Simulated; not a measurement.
# Lattice vibrations of Mg2ZnO3 at Γ

Computed with DFT PBE, scalar-relativistic, plane waves, PAW. Plane waves to 420 eV; Γ-centred k mesh 12×12×12; fixed occupations. No spin polarisation. Phonons by linear response, acoustic sum rule imposed.

The cell, relaxed at this level:
```yaml
crystal:
  lattice:
    - [-1.51513, 1.51513, 6.41085]
    - [1.51513, -1.51513, 6.41085]
    - [1.51513, 1.51513, -6.41085]
  atoms:
    - { symbol: Mg, position: [0.66560, 0.66560, 0.00000] }
    - { symbol: Mg, position: [0.33440, 0.33440, 0.00000] }
    - { symbol: Zn, position: [0.00000, 0.00000, 0.00000] }
    - { symbol: O, position: [0.16832, 0.16832, 0.00000] }
    - { symbol: O, position: [0.83168, 0.83168, 0.00000] }
    - { symbol: O, position: [0.50000, 0.50000, 0.00000] }
```

It was reached by relaxing an invented guess, and it needn't be the stable form of this composition.

Optical modes at Γ (transverse, no macroscopic field):
```
frequency (THz)  degeneracy  IR intensity of the level ((D/Å)²/amu)
           4.70           2                                    2.05
           6.95           1                                    7.12
           6.98           2                                    0.00
           9.19           2                                   49.62
          10.61           1                                    0.00
          10.76           1                                   22.26
          10.97           2                                    8.13
          11.38           2                                    0.00
          14.54           1                                    0.94
          16.30           1                                    0.00
```

All 15 optical modes at Γ are real: no displacement of atoms at fixed cell lowers the energy to second order. Strains and modes at other wave vectors aren't tested by this run.

* Electronic dielectric constant ε∞ (principal values): 3.87, 3.97, 3.97
* Static dielectric constant ε0 (principal values): 15.1, 16.1, 16.1
* Refractive index √ε∞, mean: 1.98
* Kohn–Sham gap on the mesh: 2.26 eV
* Cost: 34 min on 1 thread of Intel(R) Xeon(R) 6975P-C (Granite Rapids), on a shared host, peak memory 2.1 GiB

Born effective charges (e):
| atom | Z*xx | Z*yy | Z*zz | mean |
| --- | --- | --- | --- | --- |
| Mg (atom 1) | 2.02 | 2.02 | 2.11 | 2.05 |
| Zn (atom 3) | 2.40 | 2.40 | 2.22 | 2.34 |
| O (atom 4) | -1.98 | -1.98 | -2.32 | -2.09 |
| O (atom 6) | -2.48 | -2.48 | -1.79 | -2.25 |
